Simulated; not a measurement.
Structure optimisation: palladium, omega (AlB2-type)

Theory: DFT, PBEsol, plane waves (420 eV) with PAW, scalar-relativistic. (PAW data from PBE, frozen cores regenerated.)

k-point mesh 8×8×12, Fermi-Dirac smearing 0.05 eV, starting moments 0.50 ×3 μB. Cell and atoms relax.

Starting structure:

```xyz
3
Lattice="4.3647 0.0000 0.0000 -2.1823 3.7799 0.0000 0.0000 0.0000 2.6755" Properties=species:S:1:pos:R:3 pbc="T T T"
Pd    0.0000    0.0000    0.0000
Pd    0.0000    2.5199    1.3378
Pd    2.1823    1.2600    1.3378
```

Task: The pressure at the start is 2.4 GPa. By how much does the volume change?

Result: From 14.71 to 14.87 Å³ per atom, 1.1 %. The final cell has a = 4.427 Å, c = 2.628 Å (c/a = 0.594).

Task: How much energy does the relaxation gain?

Result: 10.7 meV per atom.

Path of the relaxation (the plane waves are chosen anew near the end, which can shift the energy a little):

```json
{"step": "0", "E − E(final) (meV/atom)": "10.72", "V (Å³/atom)": "14.714", "P (GPa)": "2.39", "max force (eV/Å)": "0.000"}
{"step": "1", "E − E(final) (meV/atom)": "0.64", "V (Å³/atom)": "14.964", "P (GPa)": "-1.20", "max force (eV/Å)": "0.000"}
{"step": "2", "E − E(final) (meV/atom)": "0.03", "V (Å³/atom)": "14.869", "P (GPa)": "0.00", "max force (eV/Å)": "0.000"}
{"step": "3", "E − E(final) (meV/atom)": "0.03", "V (Å³/atom)": "14.869", "P (GPa)": "-0.01", "max force (eV/Å)": "0.000"}
{"step": "4", "E − E(final) (meV/atom)": "0.00", "V (Å³/atom)": "14.869", "P (GPa)": "-0.01", "max force (eV/Å)": "0.000"}
```

Task: Which magnetic state does it end in?

Result: non-magnetic.

The PBEsol relaxation behind this (3 atoms in its input) took 37 s of wall time on 2 threads (processor not recorded). The program was a development build.
